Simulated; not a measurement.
All numbers below come from DFT PBE, scalar-relativistic, plane waves, PAW. Settings: cutoff 420 eV, Γ-centred meshes spaced at most about 0.3 Å⁻¹, and about 0.25 Å⁻¹ or finer for metals (2π included), Gaussian smearing. Collinear spin in cells that started with moments and kept them past the coarse steps, no spin elsewhere.

These are static total energies at zero pressure.

Two relaxed structures of VWS3:

A. (site moments V 3.3; W 0.3 μB)

```yaml
crystal:
  lattice:
    - [4.68070, 0.00000, 0.00000]
    - [0.00000, 4.68070, 0.00000]
    - [0.00000, 0.00000, 4.68070]
  atoms:
    - { symbol: V, position: [0.50000, 0.50000, 0.50000] }
    - { symbol: W, position: [0.00000, 0.00000, 0.00000] }
    - { symbol: S, position: [0.50000, 0.00000, 0.00000] }
    - { symbol: S, position: [0.00000, 0.50000, 0.00000] }
    - { symbol: S, position: [0.00000, 0.00000, 0.50000] }
```

B. (site moments V 1.1; W 3.1; S -0.1 (×3) μB)

```yaml
crystal:
  lattice:
    - [4.53713, 0.00000, 0.00000]
    - [0.00000, 4.53713, 0.00000]
    - [0.00000, 0.00000, 4.53713]
  atoms:
    - { symbol: V, position: [0.50000, 0.50000, 0.50000] }
    - { symbol: W, position: [0.00000, 0.00000, 0.00000] }
    - { symbol: S, position: [0.50000, 0.50000, 0.00000] }
    - { symbol: S, position: [0.50000, 0.00000, 0.50000] }
    - { symbol: S, position: [0.00000, 0.50000, 0.50000] }
```

**Question.** Which placement of the atoms is lower in energy, and by how much?

**Answer.** A is lower, by 0.35 eV/atom. The two share one framework of sites and differ in which element sits where. A has the cubic perovskite type, space group Pm-3m (No. 221), 20.5 Å³/atom and no gap on its mesh; B has the cubic perovskite type, space group Pm-3m (No. 221), 18.7 Å³/atom and no gap. Counting S atoms around V and W (those within 1.25 times the shortest such distance or 1.15 times the sum of covalent radii, 1.27 where that leaves under three; the shortest distance is added where it exceeds 1.18 times the sum of covalent radii), A has V 12 from 3.3 Å, W 6 and B has V 6, W 12 from 3.2 Å. The lower one is the more open, so pressure narrows the difference. Even the lower one lies +0.34 eV/atom against the reference forms of the elements (uncorrected), so neither is stable at this level. Both come from invented guesses. A third cell relaxed alike, in P-6m2, lies 117 meV/atom below the lower of the two.

These runs have no spin–orbit coupling, which can matter for W. No Hubbard U is applied to the 3d shell of V. Another magnetic order may lie lower. Cells relaxed within their symmetry can be saddle points.

Time and hardware: 3 of the runs behind this (PBE cell relaxation; inputs of 5 atoms) took 2.1 to 7.2 min of wall time each, on one thread of Intel Xeon at 2.5 GHz (Skylake/Cascade Lake). Launch command: `dft run input.yaml --threads 1 --pin off --max-ram 2560MiB --backend cpu --events-out ev --progress --plain --runs-dir out`. The hosts were shared, and the program was a development build.
